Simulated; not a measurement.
**Mg, simple cubic: geometry optimisation**

Computed with DFT, BLYP, plane waves (420 eV) with PAW, scalar-relativistic. The PAW files were generated under PBE, with cores re-solved for the functional.

k-point mesh 11×11×11, Fermi-Dirac smearing 0.1 eV, no spin polarisation. Cell and atoms relax.

Starting structure:

```
Mg
1.0
     2.92775    0.00000    0.00000
     0.00000    2.92775    0.00000
     0.00000    0.00000    2.92775
Mg
1
Direct
  0.00000 0.00000 0.00000
```

Question: The pressure at the start is 3.9 GPa. By how much does the volume change?

Answer: From 25.10 to 29.54 Å³ per atom, 17.7 %. The final cell has a = 3.091 Å.

Question: How much energy does the relaxation gain?

Answer: 47.7 meV per atom.

Run time: the BLYP relaxation behind this needed 2.9 s (wall time) on 2 threads of Intel Xeon Platinum 8375C (Ice Lake). The host was shared with other jobs. The program was a development build.
